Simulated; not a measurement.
# YbS (rocksalt): zero-pressure volume and bulk modulus with RPBE

The task here is to estimate one member of a computed series from the others.

Computed with an electronic-structure code (DFT RPBE, scalar-relativistic, plane waves, PAW, unless a step's input says otherwise).

1 further run of the same task is left out (set aside as unsound or not needed).

### Starting point

Symmetry: Fm-3m, No. 225, cubic system. The conventional cell has a = 5.677 Å, b = 5.677 Å, c = 5.677 Å, α = 90.00°, β = 90.00°, γ = 90.00°. Yb (site symmetry m-3m) has 6 S at 2.84 Å as nearest neighbours. S (site symmetry m-3m) has 6 Yb at 2.84 Å as nearest neighbours.

Coordinates:

```cif
data_structure
_symmetry_space_group_name_H-M 'P 1'
_symmetry_Int_Tables_number 1
_cell_length_a 4.0142
_cell_length_b 4.0142
_cell_length_c 4.0142
_cell_angle_alpha 60.000
_cell_angle_beta 60.000
_cell_angle_gamma 60.000
_cell_volume 45.74
loop_
_atom_site_label
_atom_site_type_symbol
_atom_site_fract_x
_atom_site_fract_y
_atom_site_fract_z
_atom_site_occupancy
Yb1 Yb 0.50000 0.50000 0.50000 1
S1 S 0.00000 0.00000 0.00000 1
```

An earlier run on this cell at PBE gave -2.80 GPa at 22.870 Å³/atom (8×8×8 mesh), no gap.

The first run:

File input.yaml:

```yaml
crystal:
  lattice:
    - [0.0, 2.838498843, 2.838498843]
    - [2.838498843, 0.0, 2.838498843]
    - [2.838498843, 2.838498843, 0.0]
  atoms:
    - { symbol: Yb, position: [0.5, 0.5, 0.5] }
    - { symbol: S, position: [0.0, 0.0, 0.0] }
basis:
  ecutwfc: 420
  ecutrho_ratio: 4
kpoints:
  mp_grid: { grid: [8, 8, 8] }
hamiltonian:
  xc: rpbe
scf:
  occupations: { method: gaussian, width: 0.05 }
output:
  forces: true
  stress: true
  eigenvalues: true
```

Command:

```bash
$ dft run input.yaml --threads 4 --pin off --max-ram 6144MiB --backend cpu --events-out ev --progress --plain --runs-dir out
```

Among the steps run: At the given cell; Stepping to 22.779 Å³/atom; Volume × 0.98 of the new zero; Volume × 1.02 of the new zero; Volume × 0.96 of the new zero; Volume × 1.04 of the new zero.

One table of the session follows, with a row left open; its other results are not shown here.

It belongs to the step «Energy and pressure against volume». 

```
volume (Å³/atom)  energy (meV/atom)  pressure (GPa)
          21.867               6.80            2.43
          22.323                  ?               ?
          22.779               0.00            0.06
          23.234               1.29           -0.94
          23.690               5.26           -1.83
```

Q: Estimate the row for volume (Å³/atom) = 22.323 from the others.

Worked estimate for «energy (meV/atom)». A straight line through the neighbours (21.867, 6.80) and (22.779, 0.00) gives 6.80 + (0.00 − 6.80) × (22.323 − 21.867) / (22.779 − 21.867) = 3.40; a parabola fitted to 3 rows on both sides gives 1.83.

As computed: energy (meV/atom): 1.72; pressure (GPa): 1.18. In «energy (meV/atom)» the line misses by +1.68 and the parabola by +0.11.

Wall-clock times with 2 atoms in the input, where recorded: PBE single point, 0.5 s; RPBE single point (6 runs), 0.61 to 0.67 s each. They ran on 4 threads of Arm Neoverse V2. The times give a sense of scale, and aren't a controlled comparison. The hosts were shared with other jobs. The program was a development build.
